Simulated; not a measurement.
**Two states of Gd2AlNi2**

```yaml
crystal:
  lattice:
    - [-2.05811, 2.80212, 4.33745]
    - [4.14516, -0.00560, 0.01751]
    - [2.05060, 2.79470, -4.33628]
  atoms:
    - { symbol: Ni, position: [0.74217, 0.46510, 0.76740] }
    - { symbol: Ni, position: [0.25303, 0.51061, 0.25681] }
    - { symbol: Al, position: [0.01776, 0.00385, 0.99496] }
    - { symbol: Gd, position: [0.27920, 0.76748, 0.69670] }
    - { symbol: Gd, position: [0.72248, 0.21071, 0.31309] }
```

The numbers come from plane-wave PAW DFT: PBE, 420 eV, 4×5×4 (shifted by 0, 0.5, 0.5 steps) k points, fermi-dirac occupations (width 0.096 eV). Nothing was relaxed.

State A: Gd4 up, Gd5 up (collinear spin). State B: Gd4 up, Gd5 down (collinear spin).

Problem. Which state is lower, and how do they differ?

Solution. State A is lower by 0.9 meV an atom at zero smearing; in free energy at this smearing B lies +1.4 meV an atom from A. So small a gap isn't resolved on this mesh where a state is a metal.

```tsv
state	free energy (meV/atom)	largest moment in a small sphere (μB)	net moment (μB/cell)	gap on mesh (eV)	pressure (GPa)	largest force (eV/Å)
A	0.0	7.00	14.49	metal	-2.5	0.94
B	1.4	6.96	0.00	metal	-2.5	0.94
```

Origin: a cell with some sites substituted, so it need not be a known compound. Caveats: the k mesh is coarse if the cell is a metal; f shells without a U or exact exchange are poorly placed.

Time and hardware: of two timed runs behind this (inputs of 5 atoms), the shorter took 75 s of wall time and the longer 76 s, on one thread (processor not recorded). The program was a development build.
